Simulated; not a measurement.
This log comes from an electronic-structure code, run on an ordered 8-atom cell of B₄As₃N on the zincblende lattice (P-4m2). The geometry is the r2SCAN minimum.

The cell given to it:
```xyz
8
Lattice="3.2089 0.0000 0.0000 0.0000 3.2089 0.0000 0.0000 0.0000 9.0188" Properties=species:S:1:pos:R:3 pbc="T T T"
N     0.0000    0.0000    0.0000
B     0.0000    1.6044    8.1739
As    1.6044    1.6044    6.9496
B     1.6044    0.0000    5.7327
As    0.0000    0.0000    4.5094
B     0.0000    1.6044    3.2861
As    1.6044    1.6044    2.0693
B     1.6044    0.0000    0.8449
```

What the program printed (shortened):
```
Pseudopotential: N, paw, valence charge 5, recommended cutoff 500 eV (meta_gga)
Pseudopotential: B, paw, valence charge 3, recommended cutoff 500 eV (meta_gga)
Pseudopotential: As, paw, valence charge 15, recommended cutoff 500 eV (meta_gga)
Functional definition: r2SCAN
  parameter k0 = 0.174
  parameter k1 = 0.065
  parameter a1 = 4.9479
  exchange = r2scan_x(k0 = k0, k1 = k1, a1 = a1)
  correlation = r2scan_c
Crystal: 8 atoms, lattice volume = 92.865 Å³
Basis set: ecut = 500 eV, 2349 PW (Γ)
Bands: 39, of which v1, the nominal top of the filled ones, is band 31 counted from 1 (30 counted from 0)
Symmetry: 8 space group operations
k-points: 32 of 72 (irreducible under 2 space group operations, time reversal used)
preconditioner: auto → Resta (q_TF=auto, 2.551 Å⁻¹)  ε∞=4.3  [insulator: Δε(μ)=0.535 eV  ℏωp=21.8 eV]
SCF 1 converged in 10 iterations: F = -15604.144885 eV  dr2 = 6.26e-11
SCF 1 converged in 5 iterations: F = -15604.029531 eV  dr2 = 2.08e-8
WARN: field response: inside a basis, on 14×14×6 points, no mesh in reach settles it: take ε∞, Z* and everything formed from them with what they may err, as stated (eps_inf_uncertainty, zstar_uncertainty_e), and compare with field_mesh […]
Free energy (F): -15604.144885 eV
Fermi energy:    11.514021 eV
--- Dielectric response (ions clamped): 3 representative field directions + reference, inside a basis on a mesh of 1176 k-points ---
  ε∞ (high-frequency dielectric tensor):
        8.856617     0.000000     0.000000
        0.000000     8.856617     0.000000
        0.000000     0.000000     9.099500
  Born effective charges Z* (e; rows j = field, columns β = displacement):
    site 0:
        -2.85701    0.00000    0.00000
         0.00000   -2.85701    0.00000
         0.00000    0.00000   -2.05155
    site 1:
         0.78368    0.00000    0.00000
         0.00000    1.93574    0.00000
         0.00000    0.00000    1.23874
    site 2:
        -0.15543    0.00000    0.00000
         0.00000    0.56761    0.00000
         0.00000    0.00000   -0.07667
    site 3:
        -0.37021    0.00000    0.00000
         0.00000   -0.44950    0.00000
         0.00000    0.00000   -0.27958
    site 4:
         0.54512    0.00000    0.00000
         0.00000    0.54512    0.00000
         0.00000    0.00000    0.28658
    site 5:
        -0.44950    0.00000    0.00000
         0.00000   -0.37021    0.00000
         0.00000    0.00000   -0.27958
    site 6:
         0.56761    0.00000    0.00000
         0.00000   -0.15543    0.00000
         0.00000    0.00000   -0.07667
    site 7:
         1.93574    0.00000    0.00000
         0.00000    0.78368    0.00000
         0.00000    0.00000    1.23874
  ε∞ is read to err by 6.9e-2, Z* by 3.7e-2 e
```

**Question.** Which of these blocks stood in the input: relax, gw, phonons, dielectric, magnetization (spin_orbit)?

**Answer.** dielectric. A response with clamped ions alone is the dielectric block.

**Question.** Which k mesh was typed?

**Answer.** 6×6×2, Γ-centred. This is one of several that fit.

**Question.** How were the bands filled?

**Answer.** Fixed occupations.

The log's warnings on the mesh tell which of these values aren't settled.

Command: `dft run input.yaml --threads 4 --pin off --max-ram 6451MiB --backend cpu --events-out ev --progress --plain --runs-dir out`. It took 3.3 min on 4 threads of Intel(R) Xeon(R) Processor @ 2.50GHz (Skylake/Cascade Lake) (shared host); peak host memory 1.6 GiB.

No spin polarisation. The prototype was imposed, so other structures may be more stable.
